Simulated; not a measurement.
# Kick test of a cell of MgSe

The cell was found from a structure generator's guess, not taken from experiment.

Computed with an electronic-structure code, DFT PBE, scalar-relativistic, plane waves, PAW. Settings: cutoff 420 eV, Γ-centred mesh 4×4×6 on the computed 8-atom cell, Gaussian smearing of 0.02 eV; no spin polarisation.

The cell below (8 atoms, space group P4_2/mnm (No. 136)) is relaxed within its symmetry.

```
Mg Se
1.0
     7.23491    0.00000    0.00000
     0.00000    7.23491    0.00000
     0.00000    0.00000    4.29585
Mg Se
4 4
Direct
  0.67219 0.67219 0.00000
  0.82781 0.17219 0.50000
  0.32781 0.32781 0.00000
  0.17219 0.82781 0.50000
  0.81152 0.81152 0.50000
  0.68848 0.31152 0.00000
  0.18848 0.18848 0.50000
  0.31152 0.68848 0.00000
```

For the test it was strained at random (σ = 1.5 % a component), the atoms were moved at random (σ = 0.10 Å), and all was relaxed again on a coarse 4×2×2 mesh (in the run’s order of axes) with 0.10 eV smearing, with no symmetry imposed.

Question: Is the structure stable against such a distortion?

Answer: It returns, within 1 meV/atom of the unmoved cell on that mesh and with the same symmetry when read at 0.1 Å (P2/m at 0.01 Å, so small strains and shifts remain). So it is stable against the distortions that fit this cell and that this random move excites. Modes that don't fit the cell aren't tested.

Wall time of the runs with 8 atoms in the input, where recorded: PBE single point, 5.1 s; PBE cell relaxation (2 runs), 50 to 72 s each. They ran on one thread of Arm Neoverse V2. The times give a sense of scale, and aren't a controlled comparison. The hosts were shared, so the times are rough. The program was a development build.
